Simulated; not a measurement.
**BeH2 (P2) at 2 levels of theory**

One geometry, relaxed with PBE; plane waves with PAW potentials, scalar-relativistic. No spin polarisation. Gaps are the least over mesh and band path; pressure is positive in compression.

```cif
data_structure
_symmetry_space_group_name_H-M 'P2'
_symmetry_Int_Tables_number 3
_cell_length_a 4.2318
_cell_length_b 5.2835
_cell_length_c 4.5954
_cell_angle_alpha 90.000
_cell_angle_beta 90.091
_cell_angle_gamma 90.000
_cell_volume 102.75
loop_
_atom_site_label
_atom_site_type_symbol
_atom_site_symmetry_multiplicity
_atom_site_Wyckoff_symbol
_atom_site_fract_x
_atom_site_fract_y
_atom_site_fract_z
_atom_site_occupancy
Be1 Be 2 e 0.14443 0.12023 0.75733 1
Be2 Be 1 c 0.50000 0.81936 0.00000 1
Be3 Be 1 a 0.00000 0.51312 0.00000 1
H1 H 2 e 0.44011 0.98568 0.75319 1
H2 H 1 a 0.00000 0.01096 0.00000 1
H3 H 1 b 0.00000 0.02122 0.50000 1
H4 H 2 e 0.16236 0.38929 0.75885 1
H5 H 2 e 0.25655 0.65576 0.12985 1
```

| level | cutoff (eV) | k mesh | gap (eV) | pressure (GPa) |
| --- | --- | --- | --- | --- |
| PBE | 420 | 6×4×6 | 4.20 | 0.0 |

Question: What comes out on the same cell with r2SCAN?

Answer:
```csv
level,cutoff (eV),k mesh,gap (eV),pressure (GPa)
r2SCAN,500,6×4×6,4.62,-0.7
```

It was reached by relaxing an invented guess, and it needn't be the stable form of this composition.

Wall-clock times with 12 atoms in the input, where recorded: PBE cell relaxation, 28 s; PBE single point, 72 s; r2SCAN single point, 2.3 min. They ran on one thread of Arm Neoverse V2. The times give a sense of scale, and aren't a controlled comparison. The hosts were shared, and the program was a development build.
